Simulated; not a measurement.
# WS2: how the settings move a single-point run, part 2 of 2

Aim: see which settings change the result for WS2, by how much, and at what cost. The cell is built on a prototype (CdI2 type) and needn't be the phase found in nature.

Reference level DFT, PBE, plane waves, PAW. Earlier steps stand in the parts before.

## (7) Changed: occupations.width 0.05

input.yaml

```yaml
crystal:
  lattice:
    - [3.2287644061, 0.0, 0.0]
    - [-1.6143822031, 2.7961919985, 0.0]
    - [0.0, 0.0, 5.9936451124]
  atoms:
    - { symbol: W, position: [0.0, 0.0, 0.0] }
    - { symbol: S, position: [0.3333333333, 0.6666666667, 0.2566832689] }
    - { symbol: S, position: [0.6666666667, 0.3333333333, 0.7433167311] }
kpoints:
  mp_grid: { grid: [6, 6, 4] }
hamiltonian:
  xc: pbe
scf:
  occupations: { method: fermi_dirac, width: 0.05 }
  n_extra_bands: 4
output:
  forces: true
  stress: true
  eigenvalues: true
```

Command:

```bash
$ dft run input.yaml --threads 4 --pin off --max-ram 3686MiB --backend cpu --events-out ev --progress --plain --runs-dir out
```

Log:

```text
Warning: RAYON_NUM_THREADS=4 ignored (pool sized by the plan → 4); use --threads N
scf.n_extra_bands = 4 over 13 filled bands (N_el = 26.0): the run solves 17 bands
Engine: dft, aarch64-unknown-linux-gnu
Pseudopotentials: kind: paw
Pseudopotential: W, paw, valence charge 14, recommended cutoff 420 eV (normal), W.paw
Pseudopotential: S, paw, valence charge 6, recommended cutoff 420 eV (normal), S.paw
Functional definition: PBE
  parameter kappa = 0.804
  parameter beta = 0.06672455060314922
  exchange = pbe_x(kappa = kappa, mu = beta*pi^2/3)
  correlation = pbe_c(beta = beta)
Crystal: 3 atoms, lattice volume = 54.112 Å³
Basis set: ecut = 420 eV, 1077 PW (Γ), exchange–correlation on 48×48×90 points (8 copies of the dense FFT grid, shifted against one another)
Bands: 17, of which v1, the nominal top of the filled ones, is band 13 counted from 1 (12 counted from 0)
Symmetry: 12 space group operations
Space group: P-3m1 (ITA 164), of the structure as read, at distance tolerance 3.8e-5 Å
k-points: 24 of 144
Non-local potential: W, projectors of the file, l = 0: 3, l = 1: 2, l = 2: 2, l = 3: 1
Non-local potential: S, projectors of the file, l = 0: 2, l = 1: 2, l = 2: 2
PAW form: soft (Blöchl's): semilocal exchange-correlation on the pseudo side does not see the compensation charge
PAW one-centre angular grid: W, 590 points (default); XC on 64 Gauss nodes
PAW one-centre angular grid: S, 110 points (default); XC on 64 Gauss nodes
Initial density: superposition of atomic densities (neutral atoms: chi_scale 0, normalization atom), corrected by the library's trained network
Initial wavefunctions: pseudopotential atomic-orbital guess
Functional: x = pbe(κ = 0.804, μ = 0.2195149727645171), c = pbe(β = 0.06672455060314922)
SCF iter   1: F=—  HF=-12190.542556 eV  |F-HF|=—  |Δ(HF+E_count)|=         —  Δρ=4.35e-3  dr2=1.27e-2  ethr=1.77e-3  ⟨swp⟩=5.8  Hψ=2295  notcnv=0
preconditioner: auto → none  [insulator: Δε(μ)=0.268 eV  Ē_g=8.561 eV  σ=0.050 eV  W_gap=0.81  n_scr=10 (ndim 8)  ℏωp=21.4 eV  f_vac=0.010  D(μ)=0.31/eV (n_scr^D=0)  ε∞_Penn≈7.3]
SCF iter   2: F=—  HF=-12190.544232 eV  |F-HF|=—  |Δ(HF+E_count)|=   1.68e-3  Δρ=3.92e-3  dr2=2.84e-2  ethr=4.88e-5  ⟨swp⟩=2.4  Hψ=876  notcnv=0
SCF iter   3: F=—  HF=-12190.540536 eV  |F-HF|=—  |Δ(HF+E_count)|=   3.70e-3  Δρ=1.79e-3  dr2=3.51e-3  ethr=4.88e-5  ⟨swp⟩=2.0  Hψ=668  notcnv=0
SCF iter   4: F=—  HF=-12190.540372 eV  |F-HF|=—  |Δ(HF+E_count)|=   1.65e-4  Δρ=5.87e-4  dr2=2.13e-4  ethr=1.35e-5  ⟨swp⟩=1.1  Hψ=424  notcnv=0
SCF iter   5: F=—  HF=-12190.540443 eV  |F-HF|=—  |Δ(HF+E_count)|=   7.10e-5  Δρ=1.47e-4  dr2=5.24e-6  ethr=8.19e-7  ⟨swp⟩=2.3  Hψ=557  notcnv=0
SCF iter   6: F=—  HF=-12190.540403 eV  |F-HF|=—  |Δ(HF+E_count)|=   4.00e-5  Δρ=1.36e-5  dr2=8.40e-8  ethr=3.85e-10  ⟨swp⟩=4.9  Hψ=2219  notcnv=0
SCF iter   7: F=-12190.540403 eV  HF=-12190.540403 eV  |F-HF|=2.14e-9  |Δ(HF+E_count)|=   6.35e-8  Δρ=2.71e-6  dr2=2.41e-9  ethr=3.23e-10  ⟨swp⟩=3.0  Hψ=1548  notcnv=0
SCF 1 converged in 7 iterations: F = -12190.540403 eV  dr2 = 2.41e-9
SCF converged after 7 iterations
Free energy (F): -12190.540403 eV
Harris-Foulkes:  -12190.540403 eV  (|F-HF|=2.14e-9)
Internal energy: -12190.537273 eV  (E = F + TS)
E sigma→0 (E₀):  -12190.538838 eV
Entropy (-TS):   -0.003130 eV (-1.043 meV/atom)
Fermi energy:    11.612919 eV
--- Per-component energies (eV) ---
  E_band       = -192.143619
  E_kinetic    = 665.946028
  E_local      = -1678.936422  (includes V_loc(G=0)·N_el)
  E_nonlocal   = 57.654072
  E_hartree    = 656.410286
  E_xc         = -461.743435
  E_vxc        = -414.499459  (∫ρ·V_xc dr)
  E_paw        = -9763.173401  (= ΣΔE_a)
  E_vpaw       = -135.129589  (= ΣTr[D̂ρ^β])
  E_aug_tail   = -0.000060  (compensation charges beyond the density's cutoff)
  E_ewald      = -1666.694341
  E_smearing   = -0.003130  (= −TS)
  E_closure    = 0.000000  (closes the sum)
  Σ components = -12190.540403   (vs F -12190.540403, Δ=0.00e0)
--- Forces (eV/Å), atoms counted from 1 ---
  atom   1  W     -0.00000000     0.00000000     0.00000000
  atom   2  S      0.00000000     0.00000000     0.26583980
  atom   3  S      0.00000000    -0.00000000    -0.26583980
  max |Σ_I F_I| component: 1.85e-17 eV/Å
--- Stress (GPa, compression-positive) ---
        2.035783       0.000000       0.000000
        0.000000       2.035783      -0.000000
        0.000000      -0.000000       5.219837
  P = ⅓ Tr σ = 3.0971 GPa (30.971 kbar)
--- Band table (eV; the first three rows and the last of 24) ---
  k-point 0: bands = ["-63.1969", "-27.4003", "-27.4003", "-27.3584", "-3.9309", "-1.9615", "4.0450", "7.2946", "7.2946", "9.9152", "10.5726", "10.8336", "10.8336", "11.0765", "11.0765", "15.0143", "15.0143"]
  k-point 1: bands = ["-63.1969", "-27.4003", "-27.4003", "-27.3584", "-3.8106", "-2.2007", "4.5431", "7.3049", "7.3049", "8.5832", "10.8248", "10.8248", "11.0090", "11.0090", "11.4443", "15.1809", "15.1809"]
  k-point 2: bands = ["-63.1969", "-27.4003", "-27.4003", "-27.3584", "-3.6525", "-2.4682", "5.2347", "7.3155", "7.3155", "7.5446", "10.8166", "10.8166", "10.9438", "10.9438", "11.8135", "15.3528", "15.3528"]
  k-point 23: bands = ["-63.1814", "-27.6023", "-27.6023", "-27.2978", "-1.4824", "-1.4824", "5.6596", "5.6596", "5.7191", "7.4119", "7.5902", "7.5902", "12.1078", "12.1078", "12.3775", "15.9890", "15.9890"]
```

It took 1.1 s on 4 threads of Arm Neoverse N1, shared host; peak memory 0.37 GiB.

Changing the smearing leaves the energy as it was (-0.1 meV/atom).

## (8) Changing settings: ecutrho_ratio 12

input.yaml

```yaml
crystal:
  lattice:
    - [3.2287644061, 0.0, 0.0]
    - [-1.6143822031, 2.7961919985, 0.0]
    - [0.0, 0.0, 5.9936451124]
  atoms:
    - { symbol: W, position: [0.0, 0.0, 0.0] }
    - { symbol: S, position: [0.3333333333, 0.6666666667, 0.2566832689] }
    - { symbol: S, position: [0.6666666667, 0.3333333333, 0.7433167311] }
kpoints:
  mp_grid: { grid: [6, 6, 4] }
hamiltonian:
  xc: pbe
scf:
  occupations: { method: fermi_dirac, width: 0.02 }
  n_extra_bands: 4
  max_iter: 59
output:
  forces: true
  stress: true
  eigenvalues: true
basis:
  ecutrho_ratio: 12
```

Command:

```bash
$ dft run input.yaml --threads 4 --pin off --max-ram 3686MiB --backend cpu --events-out ev --progress --plain --runs-dir out
```

Log:

```text
Warning: RAYON_NUM_THREADS=4 ignored (pool sized by the plan → 4); use --threads N
scf.n_extra_bands = 4 over 13 filled bands (N_el = 26.0): the run solves 17 bands
[... 9 set-up lines as earlier in the session ...]
Crystal: 3 atoms, lattice volume = 54.112 Å³
Basis set: ecut = 420 eV, 1077 PW (Γ), exchange–correlation on 80×80×144 points (8 copies of the dense FFT grid, shifted against one another)
Bands: 17, of which v1, the nominal top of the filled ones, is band 13 counted from 1 (12 counted from 0)
[... 2 set-up lines as earlier in the session ...]
k-points: 24 of 144
[... 8 set-up lines as earlier in the session ...]
SCF iter   1: F=—  HF=-12190.541268 eV  |F-HF|=—  |Δ(HF+E_count)|=         —  Δρ=4.37e-3  dr2=1.27e-2  ethr=1.77e-3  ⟨swp⟩=6.0  Hψ=2381  notcnv=0
preconditioner: auto → LDOS  [insulator: Δε(μ)=0.268 eV  Ē_g=8.561 eV  σ=0.020 eV  W_gap=0.83  n_scr=10 (ndim 8)  ℏωp=21.4 eV  f_vac=0.011  D(μ)=0.58/eV (n_scr^D=2)  ε∞_Penn≈7.3  β→1.0]
SCF iter   2: F=—  HF=-12190.540667 eV  |F-HF|=—  |Δ(HF+E_count)|=   6.01e-4  Δρ=2.01e-3  dr2=8.18e-3  ethr=4.89e-5  ⟨swp⟩=3.3  Hψ=968  notcnv=0  defer=2
SCF iter   3: F=—  HF=-12190.539136 eV  |F-HF|=—  |Δ(HF+E_count)|=   1.53e-3  Δρ=5.51e-4  dr2=5.05e-4  ethr=3.14e-5  ⟨swp⟩=2.1  Hψ=666  notcnv=0  defer=2
SCF iter   4: F=—  HF=-12190.539066 eV  |F-HF|=—  |Δ(HF+E_count)|=   7.08e-5  Δρ=1.22e-4  dr2=5.06e-6  ethr=1.94e-6  ⟨swp⟩=2.0  Hψ=538  notcnv=0  defer=2
SCF iter   5: F=—  HF=-12190.539071 eV  |F-HF|=—  |Δ(HF+E_count)|=   5.22e-6  Δρ=4.15e-5  dr2=1.04e-6  ethr=1.95e-8  ⟨swp⟩=2.0  Hψ=625  notcnv=0  defer=2
SCF iter   6: F=-12190.539071 eV  HF=-12190.539071 eV  |F-HF|=1.09e-8  |Δ(HF+E_count)|=   4.23e-9  Δρ=6.46e-6  dr2=1.56e-8  ethr=3.85e-10  ⟨swp⟩=4.3  Hψ=1848  notcnv=0
SCF 1 converged in 6 iterations: F = -12190.539071 eV  dr2 = 1.56e-8
SCF converged after 6 iterations
Free energy (F): -12190.539071 eV
Harris-Foulkes:  -12190.539071 eV  (|F-HF|=1.09e-8)
Internal energy: -12190.538316 eV  (E = F + TS)
E sigma→0 (E₀):  -12190.538693 eV
Entropy (-TS):   -0.000755 eV (-0.252 meV/atom)
Fermi energy:    11.658116 eV
--- Per-component energies (eV) ---
  E_band       = -192.142141
  E_kinetic    = 665.946036
  E_local      = -1678.937051  (includes V_loc(G=0)·N_el)
  E_nonlocal   = 57.653398
  E_hartree    = 656.410822
  E_xc         = -461.743905
  E_vxc        = -414.500040  (∫ρ·V_xc dr)
  E_paw        = -9763.173273  (= ΣΔE_a)
  E_vpaw       = -135.129403  (= ΣTr[D̂ρ^β])
  E_aug_tail   = -0.000000  (compensation charges beyond the density's cutoff)
  E_ewald      = -1666.694341
  E_smearing   = -0.000755  (= −TS)
  E_closure    = -0.000000  (closes the sum)
  Σ components = -12190.539071   (vs F -12190.539071, Δ=0.00e0)
--- Forces (eV/Å), atoms counted from 1 ---
  atom   1  W      0.00000000    -0.00000000     0.00000000
  atom   2  S     -0.00000000     0.00000000     0.26523843
  atom   3  S      0.00000000     0.00000000    -0.26523843
  max |Σ_I F_I| component: 1.39e-17 eV/Å
--- Stress (GPa, compression-positive) ---
        2.028469       0.000000       0.000000
        0.000000       2.028469      -0.000000
        0.000000       0.000000       5.228639
  P = ⅓ Tr σ = 3.0952 GPa (30.952 kbar)
--- Band table (eV; the first three rows and the last of 24) ---
  k-point 0: bands = ["-63.1967", "-27.4003", "-27.4003", "-27.3579", "-3.9309", "-1.9615", "4.0451", "7.2945", "7.2945", "9.9153", "10.5728", "10.8337", "10.8337", "11.0765", "11.0765", "15.0143", "15.0143"]
  k-point 1: bands = ["-63.1967", "-27.4003", "-27.4003", "-27.3579", "-3.8106", "-2.2006", "4.5431", "7.3049", "7.3049", "8.5834", "10.8249", "10.8249", "11.0090", "11.0090", "11.4446", "15.1809", "15.1809"]
  k-point 2: bands = ["-63.1967", "-27.4003", "-27.4003", "-27.3579", "-3.6525", "-2.4682", "5.2348", "7.3154", "7.3154", "7.5447", "10.8167", "10.8167", "10.9438", "10.9438", "11.8139", "15.3528", "15.3528"]
  k-point 23: bands = ["-63.1812", "-27.6023", "-27.6023", "-27.2973", "-1.4824", "-1.4824", "5.6596", "5.6596", "5.7191", "7.4119", "7.5903", "7.5903", "12.1079", "12.1079", "12.3777", "15.9891", "15.9891"]
```

Run time: 1.1 s. Hardware: 4 threads of Arm Neoverse N1, shared host; peak memory 0.46 GiB.

Changing the numerical grids leaves the energy as it was (0.0 meV/atom).

## (9) Side by side

The summary covers parts 1 to 2.

```csv
run,ending,energy change,pressure (GPa),gap (eV),force (eV/Å),cycles,time
reference,converged,0,3.1,0.00,0.27,6,1.2 s
1: xc lda,converged,not comparable,-4.9,0.00,0.16,7,1 s
"2: occupations.method cold, occupations.width 0.5",converged,+4.2 meV/atom (σ→0),2.9,0.00,0.27,6,0.95 s
3: dr2_threshold 0.0001,converged,0.0 meV/atom,3.1,0.00,0.27,6,0.95 s
4: occupations.width 0.05,converged,-0.1 meV/atom (σ→0),3.1,0.00,0.27,7,1.1 s
5: ecutrho_ratio 12,converged,0.0 meV/atom,3.1,0.00,0.27,6,1.1 s
```

Times don't compare one to one where runs were asked for different outputs or read a saved state (see the inputs); cycles may leave out searches for a lower state.

Residual by cycle in the longest SCF loop of each run; runs are numbered as in the table. The quantity is the density residual dr2, in eV.

```csv
cycle,reference,run 1,run 2,run 3,run 4,run 5
1,0.0127,0.0357,0.0118,0.0127,0.0127,0.0127
2,0.00797,0.0356,0.00777,0.00797,0.0284,0.00818
3,5.0e-4,0.00474,9.2e-5,4.9e-4,0.00351,5.1e-4
4,4.9e-6,1.6e-4,6.9e-6,4.9e-6,2.1e-4,5.1e-6
5,1.0e-6,9.0e-6,2.0e-7,1.0e-6,5.2e-6,1.0e-6
6,1.5e-8,1.2e-7,5.7e-9,1.5e-8,8.4e-8,1.6e-8
7,-,3.1e-9,-,-,2.4e-9,-
```

The reference has no spin polarisation; with W present, a magnetic state may lie lower.
